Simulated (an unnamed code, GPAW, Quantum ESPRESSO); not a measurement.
# The valence band of CuI as photoemission sees it, part 3 of 9

Aim: the valence spectrum of CuI from He I to hard X-rays, and which orbitals make each feature.

unnamed code, Quantum ESPRESSO 7.5 and GPAW 26.7.0; DFT, PBEsol, plane-wave PAW, default files, scalar-relativistic (the session's first sound run).

So far. Step 2 (Self-consistent run, DOS and bands): At this level the gap is 1.01 eV on the path. Step 5 (With LDA): At this level the gap is 0.94 eV on the path.

The database entry behind the starting cell differs from later determinations by our own check (about 0.15 % long (mineral sample)), so it need not match the best structure at ambient conditions.

## Step 6: Quantum ESPRESSO: self-consistent run

This step: DFT, PBEsol, plane waves, ultrasoft GBRV pseudopotentials, scalar-relativistic (Quantum ESPRESSO 7.5).

The main run's cell is run in Quantum ESPRESSO, with other potentials, to see which digits hang on the program.

scf.in

```
&control
  calculation = 'scf'
  prefix = 'pes'
  outdir = './tmp'
  pseudo_dir = './pp'
  tprnfor = .true.
  tstress = .true.
/
&system
  ibrav = 0
  nat = 2
  ntyp = 2
  ecutwfc = 40.0
  ecutrho = 200.0
  occupations = 'smearing'
  nbnd = 21
  smearing = 'fd'
  degauss = 0.00147
/
&electrons
  conv_thr = 2e-09
  mixing_beta = 0.5
  electron_maxstep = 120
/
ATOMIC_SPECIES
I 126.9045 i_pbesol_v1.uspp.F.UPF
Cu 63.5460 cu_pbesol_v1.2.uspp.F.UPF
CELL_PARAMETERS angstrom
 0.000000000 3.031500000 3.031500000
 3.031500000 0.000000000 3.031500000
 3.031500000 3.031500000 0.000000000
ATOMIC_POSITIONS crystal
I 0.000000000 0.000000000 0.000000000
Cu 0.750000000 0.750000000 0.750000000
K_POINTS automatic
8 8 8 0 0 0
```

On the command line:

```sh
$ OMP_NUM_THREADS=1 mpirun -n 4 pw.x -nk 4 -in scf.in > scf.out
```

What it wrote:

```text
Program PWSCF v.7.5 starts

     This program is part of the open-source Quantum ESPRESSO suite
     for quantum simulation of materials; please cite
         "P. Giannozzi et al., J. Phys.:Condens. Matter 21 395502 (2009);
         "P. Giannozzi et al., J. Phys.:Condens. Matter 29 465901 (2017);
         "P. Giannozzi et al., J. Chem. Phys. 152 154105 (2020);
          URL
     in publications or presentations arising from this work. More details at

     Parallel version (MPI & OpenMP), running on       4 processor cores
     Number of MPI processes:                 4
     Threads/MPI process:                     1

     MPI processes distributed on     1 nodes
     3993 MiB available memory on the printing compute node when the environment starts

     Current dimensions of program PWSCF are:
     Max number of different atomic species (ntypx) = 10
     Max number of k-points (npk) =  40000
     Max angular momentum in pseudopotentials (lmaxx) =  4
     Message from routine setup:
     using ibrav=0 with symmetry is DISCOURAGED, use correct ibrav instead

     K-points division:     npool     =       4
     Subspace diagonalization in iterative solution of the eigenvalue problem:
     a serial algorithm will be used

     G-vector sticks info
     --------------------
     sticks:   dense  smooth     PW     G-vecs:    dense   smooth      PW
     Sum         913     733    223                18053    12939    2229

     Using Slab Decomposition

     bravais-lattice index     =            0
     lattice parameter (alat)  =       8.1016  a.u.
     unit-cell volume          =     376.0099 (a.u.)^3
     number of atoms/cell      =            2
     number of atomic types    =            2
     number of electrons       =        26.00
     number of Kohn-Sham states=           21
     kinetic-energy cutoff     =      40.0000  Ry
     charge density cutoff     =     200.0000  Ry
     scf convergence threshold =      2.0E-09
     mixing beta               =       0.5000
     number of iterations used =            8  plain     mixing
     Exchange-correlation= SLA  PW   PSX  PSC
                           (   1   4  10   8   0   0   0)

     celldm(1)=   8.101612  celldm(2)=   0.000000  celldm(3)=   0.000000
     celldm(4)=   0.000000  celldm(5)=   0.000000  celldm(6)=   0.000000

     crystal axes: (cart. coord. in units of alat)
               a(1) = (   0.000000   0.707107   0.707107 )
               a(2) = (   0.707107   0.000000   0.707107 )
               a(3) = (   0.707107   0.707107   0.000000 )

     reciprocal axes: (cart. coord. in units 2 pi/alat)
               b(1) = ( -0.707107  0.707107  0.707107 )
               b(2) = (  0.707107 -0.707107  0.707107 )
               b(3) = (  0.707107  0.707107 -0.707107 )

     PseudoPot. # 1 for I  read from file:
     ./pp/i_pbesol_v1.uspp.F.UPF
     Pseudo is Ultrasoft + core correction, Zval =  7.0
     Generated by new atomic code, or converted to UPF format
     Using radial grid of  893 points,  6 beta functions with:
                l(1) =   0
                l(2) =   0
                l(3) =   1
                l(4) =   1
                l(5) =   2
                l(6) =   2
     Q(r) pseudized with  8 coefficients,  rinner =    1.500   1.500   1.500
                                                       1.500   1.500

     PseudoPot. # 2 for Cu read from file:
     ./pp/cu_pbesol_v1.2.uspp.F.UPF
     Pseudo is Ultrasoft + core correction, Zval = 19.0
     Generated by new atomic code, or converted to UPF format
     Using radial grid of  867 points,  6 beta functions with:
                l(1) =   0
                l(2) =   0
                l(3) =   1
                l(4) =   1
                l(5) =   2
                l(6) =   2
     Q(r) pseudized with  8 coefficients,  rinner =    1.150   1.150   1.150
                                                       1.150   1.150

     atomic species   valence    mass     pseudopotential
     I                 7.00   126.90450     I ( 1.00)
     Cu               19.00    63.54600     Cu( 1.00)

     24 Sym. Ops. (no inversion) found

   Cartesian axes

     site n.     atom                  positions (alat units)
         1        I      tau(   1) = (   0.0000000   0.0000000   0.0000000  )
         2        Cu     tau(   2) = (   1.0606602   1.0606602   1.0606602  )

     number of k points=    29  Fermi-Dirac smearing, width (Ry)=  0.0015
                       cart. coord. in units 2pi/alat
        k(    1) = (   0.0000000   0.0000000   0.0000000), wk =   0.0039062
        k(    2) = (   0.0883883   0.0883883  -0.0883883), wk =   0.0312500
        k(    3) = (   0.1767767   0.1767767  -0.1767767), wk =   0.0312500
        k(    4) = (   0.2651650   0.2651650  -0.2651650), wk =   0.0312500
        k(    5) = (  -0.3535534  -0.3535534   0.3535534), wk =   0.0156250
        k(    6) = (   0.1767767   0.0000000   0.0000000), wk =   0.0234375
        k(    7) = (   0.2651650   0.0883883  -0.0883883), wk =   0.0937500
        k(    8) = (   0.3535534   0.1767767  -0.1767767), wk =   0.0937500
        k(    9) = (  -0.2651650  -0.4419417   0.4419417), wk =   0.0937500
        k(   10) = (  -0.1767767  -0.3535534   0.3535534), wk =   0.0937500
        k(   11) = (  -0.0883883  -0.2651650   0.2651650), wk =   0.0937500
        k(   12) = (   0.0000000  -0.1767767   0.1767767), wk =   0.0468750
        k(   13) = (   0.3535534   0.0000000   0.0000000), wk =   0.0234375
        k(   14) = (   0.4419417   0.0883883  -0.0883883), wk =   0.0937500
        k(   15) = (  -0.1767767  -0.5303301   0.5303301), wk =   0.0937500
        k(   16) = (  -0.0883883  -0.4419417   0.4419417), wk =   0.0937500
[...]
k(   22) = (   0.3535534   0.1767767   0.0000000), wk =   0.0937500
        k(   23) = (  -0.2651650  -0.4419417   0.6187184), wk =   0.1875000
        k(   24) = (  -0.1767767  -0.3535534   0.5303301), wk =   0.0937500
        k(   25) = (  -0.1767767  -0.5303301   0.7071068), wk =   0.0937500
        k(   26) = (  -0.0883883  -0.4419417   0.6187184), wk =   0.1875000
        k(   27) = (   0.0000000  -0.3535534   0.5303301), wk =   0.0937500
        k(   28) = (  -0.7071068   0.1767767  -0.0000000), wk =   0.0468750
        k(   29) = (  -0.7071068   0.3535534   0.0000000), wk =   0.0234375

     Dense  grid:    18053 G-vectors     FFT dimensions: (  40,  40,  40)

     Smooth grid:    12939 G-vectors     FFT dimensions: (  36,  36,  36)

[...]
ethr =  3.93E-11,  avg # of iterations =  1.3

     total energy              =    -468.65367190 Ry
     estimated scf accuracy    <          4.1E-09 Ry

     iteration # 15     ecut=    40.00 Ry     beta= 0.50
     Davidson diagonalization with overlap
     ethr =  1.58E-11,  avg # of iterations =  3.0

     total energy              =    -468.65367190 Ry
     estimated scf accuracy    <       0.00000002 Ry

     iteration # 16     ecut=    40.00 Ry     beta= 0.50
     Davidson diagonalization with overlap
     ethr =  1.58E-11,  avg # of iterations =  2.0

     total energy              =    -468.65367190 Ry
     estimated scf accuracy    <          4.1E-09 Ry

     iteration # 17     ecut=    40.00 Ry     beta= 0.50
     Davidson diagonalization with overlap
     ethr =  1.58E-11,  avg # of iterations =  1.0

     End of self-consistent calculation

          k = 0.0000 0.0000 0.0000 (  1639 PWs)   bands (ev):

  -104.7693 -62.3536 -62.3536 -62.3536  -7.6766   2.7206   2.7206   2.7206
     4.5105   4.5105   6.3823   6.3823   6.3823   7.3790  11.2046  11.2046
    11.2046  14.4224  16.0889  16.0889  17.1510

          k = 0.0884 0.0884-0.0884 (  1594 PWs)   bands (ev):

  -104.7692 -62.3536 -62.3536 -62.3536  -7.6037   2.4174   2.7264   2.7264
     4.5042   4.5042   5.7413   6.2648   6.2648   8.0969  11.0939  11.4251
    11.4251  15.1983  15.3489  15.3489  16.7124

          k = 0.1768 0.1768-0.1768 (  1603 PWs)   bands (ev):

  -104.7692 -62.3537 -62.3536 -62.3536  -7.4170   1.7051   2.7372   2.7372
     4.5010   4.5010   5.0877   6.0065   6.0065   8.5472  11.7559  11.7648
    11.7648  15.1315  15.1315  15.1681  18.1027

          k = 0.2652 0.2652-0.2652 (  1607 PWs)   bands (ev):

  -104.7692 -62.3537 -62.3536 -62.3536  -7.2121   1.0240   2.7429   2.7429
     4.5209   4.5209   4.7064   5.7648   5.7648   8.4934  11.7974  11.7974
    13.1183  14.9070  16.0709  16.0709  19.8055

          k =-0.3536-0.3536 0.3536 (  1622 PWs)   bands (ev):

  -104.7692 -62.3537 -62.3536 -62.3536  -7.1208   0.7490   2.7436   2.7436
     4.5387   4.5387   4.5803   5.6644   5.6644   8.4377  11.7466  11.7466
    13.6253  15.3740  17.3620  17.3620  18.6513

          k = 0.1768 0.0000 0.0000 (  1587 PWs)   bands (ev):

  -104.7692 -62.3536 -62.3536 -62.3536  -7.5794   2.3794   2.7037   2.7037
     4.4779   4.5235   5.8019   6.0748   6.0748   8.4343  10.5298  11.7697
    11.7697  14.2536  15.6368  16.2506  17.6317

          k = 0.2652 0.0884-0.0884 (  1604 PWs)   bands (ev):

  -104.7692 -62.3536 -62.3536 -62.3536  -7.4301   1.8691   2.6859   2.6959
     4.4550   4.5330   5.2599   5.7927   5.8772   9.0644  10.4742  12.1084
    12.2766  14.0081  16.0703  16.4026  17.8239

          k = 0.3536 0.1768-0.1768 (  1598 PWs)   bands (ev):

  -104.7692 -62.3537 -62.3536 -62.3536  -7.2287   1.2424   2.6201   2.7039
     4.4684   4.5448   4.7964   5.5749   5.6204   9.1147  11.1620  12.3150
    12.3834  15.0751  16.1128  16.6986  19.4263

          k =-0.2652-0.4419 0.4419 (  1605 PWs)   bands (ev):

[...]
13.4903  15.4823  16.7898  17.3920  18.4581

          k =-0.1768-0.3536 0.3536 (  1600 PWs)   bands (ev):

[...]
13.2842  15.7011  15.7117  17.3511  18.3735

          k =-0.0884-0.2652 0.2652 (  1601 PWs)   bands (ev):

[...]
12.0286  14.5426  15.8502  16.7726  18.6661

          k = 0.0000-0.1768 0.1768 (  1592 PWs)   bands (ev):

[...]
11.9633  14.5053  15.3032  16.2438  17.5515

          k = 0.3536 0.0000 0.0000 (  1612 PWs)   bands (ev):

[...]
13.1233  13.2492  16.7263  17.9375  19.0435

          k = 0.4419 0.0884-0.0884 (  1613 PWs)   bands (ev):

[...]
13.5852  14.9437  17.2420  18.2147  19.5796

          k =-0.1768-0.5303 0.5303 (  1609 PWs)   bands (ev):

[...]
13.3953  15.8287  17.5427  18.2035  18.6719

          k =-0.0884-0.4419 0.4419 (  1599 PWs)   bands (ev):

[...]
13.2276  14.9762  15.7714  18.1464  20.0390

          k = 0.0000-0.3536 0.3536 (  1604 PWs)   bands (ev):

[...]
k = 0.5303-0.0000 0.0000 (  1608 PWs)   bands (ev):

[...]
k =-0.0884-0.6187 0.6187 (  1612 PWs)   bands (ev):

[...]
k = 0.0000-0.5303 0.5303 (  1608 PWs)   bands (ev):

[...]
k =-0.7071 0.0000 0.0000 (  1604 PWs)   bands (ev):

[...]
k = 0.3536 0.1768 0.0000 (  1598 PWs)   bands (ev):

[...]
12.9368  14.3140  16.7064  17.6504  18.2694

          k =-0.2652-0.4419 0.6187 (  1606 PWs)   bands (ev):

[...]
13.3493  15.1396  17.0037  17.8388  18.5547

          k =-0.1768-0.3536 0.5303 (  1614 PWs)   bands (ev):

[...]
13.7107  14.8769  17.0853  17.7069  18.3868

          k =-0.1768-0.5303 0.7071 (  1613 PWs)   bands (ev):

[...]
14.8582  15.1187  17.9210  18.4244  19.5089

          k =-0.0884-0.4419 0.6187 (  1610 PWs)   bands (ev):

  -104.7692 -62.3537 -62.3536 -62.3536  -6.9591   1.1280   1.9700   2.6046
     4.4121   4.5120   4.6322   4.8351   5.1501   9.9889  10.9466  12.4416
    13.9596  15.3665  17.6005  18.4605  19.5697

          k = 0.0000-0.3536 0.5303 (  1604 PWs)   bands (ev):

  -104.7692 -62.3537 -62.3536 -62.3536  -6.9883   1.2281   1.8561   2.6535
     4.4206   4.4887   4.7414   4.7882   5.2762  10.2022  11.3044  11.9526
    14.0151  14.7950  16.3445  19.4850  19.8468

          k =-0.7071 0.1768-0.0000 (  1614 PWs)   bands (ev):

  -104.7692 -62.3537 -62.3536 -62.3536  -6.9307   0.9386   2.2706   2.5615
     4.4643   4.4839   4.5932   4.8083   5.0189   9.6671   9.8324  14.0898
    14.2320  16.4426  18.0895  18.4728  18.6753

          k =-0.7071 0.3536 0.0000 (  1604 PWs)   bands (ev):

  -104.7692 -62.3537 -62.3536 -62.3536  -6.9288   1.2371   1.8222   2.5139
     4.4463   4.4510   4.5938   4.7620   5.1075  10.8420  10.9403  12.3171
    12.6687  16.6048  18.1576  18.3226  18.8384

     the Fermi energy is     6.8962 ev

!    total energy              =    -468.65367190 Ry
     estimated scf accuracy    <          1.9E-09 Ry
     smearing contrib. (-TS)   =      -0.00000000 Ry
     internal energy E=F+TS    =    -468.65367190 Ry

     The total energy is F=E-TS. E is the sum of the following terms:
     one-electron contribution =    -417.12900023 Ry
     hartree contribution      =     217.49837936 Ry
     xc contribution           =     -86.33704161 Ry
     ewald contribution        =    -182.68600942 Ry

     convergence has been achieved in  17 iterations

     Forces acting on atoms (cartesian axes, Ry/au):

     atom    1 type  1   force =     0.00000000    0.00000000   -0.00000000
     atom    2 type  2   force =     0.00000000    0.00000000    0.00000000

     Total force =     0.000000     Total SCF correction =     0.000000

     Computing stress (Cartesian axis) and pressure

          total   stress  (Ry/bohr**3)                   (kbar)     P=      -26.87
  -0.00018269  -0.00000000   0.00000000          -26.87       -0.00        0.00
  -0.00000000  -0.00018269   0.00000000           -0.00      -26.87        0.00
   0.00000000   0.00000000  -0.00018269            0.00        0.00      -26.87

     XML data file, charge density, pseudopotentials, collected wavefunctions

     Called by init_run:

     Called by electrons:

     Called by c_bands:

     Called by *egterg:

     Called by h_psi:

     General routines

     Parallel routines

=------------------------------------------------------------------------------=
   JOB DONE.
=------------------------------------------------------------------------------=
```

Hardware: 4 MPI ranks of Arm Neoverse N1, shared host.

This step gave:

- free energy: -6376.3580 eV
- Fermi energy: 6.896 eV
- pressure: -2.687 GPa
- gap on the k-mesh: 0.9967 eV

At this level the gap is 1.00 eV on the k-mesh of the self-consistent run, which can miss the band edges.

[end of part 3 of 9]

[Logs are printed without paths, hosts, clocks, repeated set-up lines and the standing remarks that a program may print on its own settings, such as how far it seeks lower states.]

[Hosts, paths, dates, database ids (printed as entryN), source tags and the programs' standing remarks are cut or masked in the printed files.]

[Maps of the electrostatic potential energy from the unnamed code leave out the sawtooth potential of an applied field or a dipole correction, so their vacuum need not be flat; work functions include it.]

[Peak lists hold at most the 14 tallest peaks of each spectrum; further lines can be left out.]
